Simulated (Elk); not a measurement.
# Pd (fcc type) with the speed of light scaled

```yaml
crystal:
  lattice:
    - [0.00000, 1.97340, 1.97340]
    - [1.97340, 0.00000, 1.97340]
    - [1.97340, 1.97340, 0.00000]
  atoms:
    - { symbol: Pd, position: [0.00000, 0.00000, 0.00000] }
```

The cell is held at a set volume and isn't relaxed, so it needn't be at zero pressure.

Computed with Elk 11.2.3 (with local patches); functional PBE, with spin–orbit coupling. Settings: a Γ-centred 17×17×17 k mesh, Fermi–Dirac smearing of 0.082 eV, R·Kmax = 7.5, lmax = 8, sphere radii Pd 2.44 bohr, no spin polarisation. Methods: all-electron APW+lo with Dirac cores.

Elk's basis wasn't converged run by run.

The speed of light is multiplied by the factor in the first column at a fixed cell: 100 is the non-relativistic limit, and factors under 1 make relativity stronger than in nature. Core levels are depths below the Fermi level (valence top where gapped); d and s states are counted within 12 eV under the Fermi level. The bcc partner has the same volume and radius and a 17×17×17 mesh; energies are extrapolated to zero smearing.

```csv
c/c0,"N(EF), interpolated DOS (states/eV/atom)",Pd 3s (eV),Pd 3p splitting (eV),centre of filled d (eV),filled s in the sphere (e),E(fcc) − E(bcc) (meV/atom),"sphere electrons − Z, Pd"
0.75,2.08,665.3,52.65,-2.32,0.38,-65.1,-1.398
1,2.13,634.7,27.79,-2.24,0.34,-46.7,-1.359
1.5,2.11,614.8,11.83,-2.20,0.31,-37.5,?
100,?,600.0,0.00,-2.17,0.29,-32.8,-1.305
```

Task: What belongs in the row "100", column "N(EF), interpolated DOS (states/eV/atom)"?

Result: 2.05.

Task: Give the missing entry: row "1.5", column "sphere electrons − Z, Pd".

Result: -1.329.

Task: How does the Pd 3p splitting scale with c?

Result: From c/c0 = 0.75 to 1.5 it falls from 52.65 to 11.83 eV, a power of c^-2.15. First-order theory gives c^−2; the excess comes from higher orders in (Z/c)², which pull the p1/2 state in.

Timing: 8 timed runs behind this took 2.3 to 2.7 min of wall time each (median 2.6 min), on one thread of Arm Neoverse N1. Launch command: `OMP_NUM_THREADS=1 elk`. The hosts were shared with other jobs, which can slow a run.
